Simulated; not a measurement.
Geometry optimisation: input, command and trajectory.

```yaml
crystal:
  lattice:
    - [5.8725110119, 0.0, 0.0]
    - [-2.9362555059, 5.0857437204, 0.0]
    - [0.0, 0.0, 4.5062630699]
  atoms:
    - { symbol: Cs, position: [0.0, 0.0, 0.0] }
    - { symbol: As, position: [0.5, 0.0, 0.5] }
    - { symbol: As, position: [0.5, 0.5, 0.5] }
    - { symbol: As, position: [0.0, 0.5, 0.5] }
    - { symbol: Os, position: [0.3333333333, 0.6666666667, 0.0] }
    - { symbol: Os, position: [0.6666666667, 0.3333333333, 0.0] }
basis:
  ecutwfc: 420
kpoints:
  mp_grid: { grid: [3, 3, 4] }
hamiltonian:
  xc: pbe
scf:
  occupations: { method: gaussian, width: 0.1 }
  lower_state_search: "off"
output:
  forces: true
  stress: true
  eigenvalues: true
relax:
  adjacent_minimum: "off"
  f_tol: 0.04
  max_steps: 70
  cell: { stress_tol: 0.4 }
```

```bash
dft run input.yaml --threads 1 --pin off --max-ram 2560MiB --backend cpu --events-out ev --progress --plain --runs-dir out
```

Computed with DFT PBE, scalar-relativistic, plane waves, PAW.

Of 13 frames 9 are shown, positions in Å and forces in eV/Å; the SCF threshold varies from step to step. Steps run on the plane waves of an earlier cell, with a Pulay correction in the pressure. The basis is chosen afresh for the last frame, the zero of the energies, and at times for earlier ones too; energy and pressure step there, also at an unchanged geometry. Here that happened at step 11 (-20 meV/atom, 1.5 GPa); the frames before carry an error of that size. The mark taken_back stands on steps that the optimiser undid.

```xyz
6
Lattice="5.8725 0.0000 0.0000 -2.9363 5.0857 0.0000 0.0000 0.0000 4.5063" Properties=species:S:1:pos:R:3:forces:R:3 pbc="T T T" step=1 free_energy_over_end_meV_per_atom=602.72 pressure_GPa=-8.61
Cs    0.0000    0.0000    0.0000    0.0000    0.0000    0.0000
As    2.9363    0.0000    2.2531    0.0000    0.0000    0.0000
As    1.4681    2.5429    2.2531    0.0000    0.0000    0.0000
As   -1.4681    2.5429    2.2531    0.0000    0.0000    0.0000
Os    0.0000    3.3905    0.0000    0.0000    0.0000    0.0000
Os    2.9363    1.6952    0.0000    0.0000    0.0000    0.0000
6
Lattice="5.7864 0.0000 0.0000 -2.8932 5.0112 0.0000 0.0000 0.0000 4.2856" Properties=species:S:1:pos:R:3:forces:R:3 pbc="T T T" step=2 free_energy_over_end_meV_per_atom=506.88 pressure_GPa=-2.64
Cs    0.0000    0.0000    0.0000    0.0000    0.0000    0.0000
As    2.8932    0.0000    2.1428    0.0000    0.0000    0.0000
As    1.4466    2.5056    2.1428    0.0000    0.0000    0.0000
As   -1.4466    2.5056    2.1428    0.0000    0.0000    0.0000
Os    0.0000    3.3408    0.0000    0.0000    0.0000    0.0000
Os    2.8932    1.6704    0.0000    0.0000    0.0000    0.0000
6
Lattice="5.9816 0.0000 0.0000 -2.9908 5.1802 0.0000 0.0000 0.0000 3.8445" Properties=species:S:1:pos:R:3:forces:R:3 pbc="T T T" step=4 free_energy_over_end_meV_per_atom=345.53 pressure_GPa=5.27
Cs    0.0000    0.0000    0.0000    0.0000    0.0000    0.0000
As    2.9908    0.0000    1.9222    0.0000    0.0000    0.0000
As    1.4954    2.5901    1.9222    0.0000    0.0000    0.0000
As   -1.4954    2.5901    1.9222    0.0000    0.0000    0.0000
Os    0.0000    3.4535    0.0000    0.0000    0.0000    0.0000
Os    2.9908    1.7267    0.0000    0.0000    0.0000    0.0000
6
Lattice="6.1489 0.0000 0.0000 -3.0744 5.3251 0.0000 0.0000 0.0000 3.6225" Properties=species:S:1:pos:R:3:forces:R:3 pbc="T T T" step=5 free_energy_over_end_meV_per_atom=246.71 pressure_GPa=8.09
Cs    0.0000    0.0000    0.0000    0.0000    0.0000    0.0000
As    3.0744    0.0000    1.8113    0.0000    0.0000    0.0000
As    1.5372    2.6625    1.8113    0.0000    0.0000    0.0000
As   -1.5372    2.6625    1.8113    0.0000    0.0000    0.0000
Os    0.0000    3.5501    0.0000    0.0000    0.0000    0.0000
Os    3.0744    1.7750    0.0000    0.0000    0.0000    0.0000
6
Lattice="6.4338 0.0000 0.0000 -3.2169 5.5719 0.0000 0.0000 0.0000 3.4138" Properties=species:S:1:pos:R:3:forces:R:3 pbc="T T T" step=6 free_energy_over_end_meV_per_atom=130.74 pressure_GPa=6.10
Cs    0.0000    0.0000    0.0000    0.0000    0.0000    0.0000
As    3.2169    0.0000    1.7069    0.0000    0.0000    0.0000
As    1.6085    2.7859    1.7069    0.0000    0.0000    0.0000
As   -1.6085    2.7859    1.7069    0.0000    0.0000    0.0000
Os    0.0000    3.7146    0.0000    0.0000    0.0000    0.0000
Os    3.2169    1.8573    0.0000    0.0000    0.0000    0.0000
6
Lattice="6.9300 0.0000 0.0000 -3.4650 6.0016 0.0000 0.0000 0.0000 3.1625" Properties=species:S:1:pos:R:3:forces:R:3 pbc="T T T" step=8 free_energy_over_end_meV_per_atom=25.36 pressure_GPa=-0.87
Cs    0.0000    0.0000    0.0000    0.0000    0.0000    0.0000
As    3.4650    0.0000    1.5813    0.0000    0.0000    0.0000
As    1.7325    3.0008    1.5813    0.0000    0.0000    0.0000
As   -1.7325    3.0008    1.5813    0.0000    0.0000    0.0000
Os    0.0000    4.0011    0.0000    0.0000    0.0000    0.0000
Os    3.4650    2.0005    0.0000    0.0000    0.0000    0.0000
6
Lattice="7.0124 0.0000 0.0000 -3.5062 6.0729 0.0000 0.0000 0.0000 3.0572" Properties=species:S:1:pos:R:3:forces:R:3 pbc="T T T" step=9 free_energy_over_end_meV_per_atom=32.49 pressure_GPa=0.12 taken_back
Cs    0.0000    0.0000    0.0000    0.0000    0.0000    0.0000
As    3.5062    0.0000    1.5286    0.0000    0.0000    0.0000
As    1.7531    3.0365    1.5286    0.0000    0.0000    0.0000
As   -1.7531    3.0365    1.5286    0.0000    0.0000    0.0000
Os    0.0000    4.0486    0.0000    0.0000    0.0000    0.0000
Os    3.5062    2.0243    0.0000    0.0000    0.0000    0.0000
6
Lattice="6.9331 0.0000 0.0000 -3.4665 6.0042 0.0000 0.0000 0.0000 3.1303" Properties=species:S:1:pos:R:3:forces:R:3 pbc="T T T" step=10 free_energy_over_end_meV_per_atom=23.85 pressure_GPa=0.16
Cs    0.0000    0.0000    0.0000    0.0000    0.0000    0.0000
As    3.4665    0.0000    1.5652    0.0000    0.0000    0.0000
As    1.7333    3.0021    1.5652    0.0000    0.0000    0.0000
As   -1.7333    3.0021    1.5652    0.0000    0.0000    0.0000
Os    0.0000    4.0028    0.0000    0.0000    0.0000    0.0000
Os    3.4665    2.0014    0.0000    0.0000    0.0000    0.0000
6
Lattice="7.0121 0.0000 0.0000 -3.5061 6.0727 0.0000 0.0000 0.0000 3.1122" Properties=species:S:1:pos:R:3:forces:R:3 pbc="T T T" step=13 free_energy_over_end_meV_per_atom=0.00 pressure_GPa=0.11
Cs    0.0000    0.0000    0.0000    0.0000    0.0000    0.0000
As    3.5061    0.0000    1.5561    0.0000    0.0000    0.0000
As    1.7530    3.0363    1.5561    0.0000    0.0000    0.0000
As   -1.7530    3.0363    1.5561    0.0000    0.0000    0.0000
Os    0.0000    4.0485    0.0000    0.0000    0.0000    0.0000
Os    3.5061    2.0242    0.0000    0.0000    0.0000    0.0000
```

The start puts this composition into another compound's structure type, which needn't suit it. At the end the space group is P6/mmm (tolerance 0.05 Å).

Time: 53 s on 1 thread of Arm Neoverse V2, with other jobs on the host, peak memory 0.43 GiB.

The k mesh is coarse. Spin–orbit coupling is left out, which can shift energies with elements as heavy as these.